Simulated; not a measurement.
**91Zr nuclear quadrupole resonance in ZrO2**

Cell: a COD entry, its atoms then relaxed with PBE in this cell.

Space group P2_1/c (No. 14); a = 5.1462, b = 5.2082, c = 5.3155 Å, β = 99.25°.

```csv
site,Wyckoff,site symmetry,x,y,z
Zr,4e,1,0.2767,0.0422,0.2097
O5,4e,1,0.0708,0.3369,0.3407
O9,4e,1,0.4480,0.7578,0.4793
```

One atom of each set is listed.

All values are calculated (DFT, PBE, plane waves and PAW (field gradients read without the response of the frozen cores, which leaves them typically 4 to 6 % off), with spin–orbit coupling, 420 eV cutoff, Γ-centred 5×5×5 k-points, Fermi–Dirac smearing 0.02 eV), not measured.

91Zr: I = 5/2, Q = -176.0 mb (year-2017 value). Static lattice, zero field.

**Question.** At which frequencies do the 91Zr NQR lines lie?

**Answer.** For I = 5/2 and η = 0 the lines are 3|C_Q|/20 and twice that; η pulls their ratio below 2.

| site | atoms | V_zz (10²¹ V/m²) | C_Q (MHz) | η | line frequencies (MHz) |
| --- | --- | --- | --- | --- | --- |
| Zr | 4 | 5.48 | -23.3 | 0.11 | 3.55, 6.98 |

At this cell the principal stresses reach 6 GPa in size with PBE, which can matter for small gradients.

Hardware: 1 thread of Intel Xeon Platinum 8488C (Sapphire Rapids) (x86_64; 16 cores open to the job, memory cap 3.0 GiB, no GPU), a shared host with a load of 0.3 a core. Wall time 2.7 min, CPU time 2.7 min, peak memory 1.3 GiB.
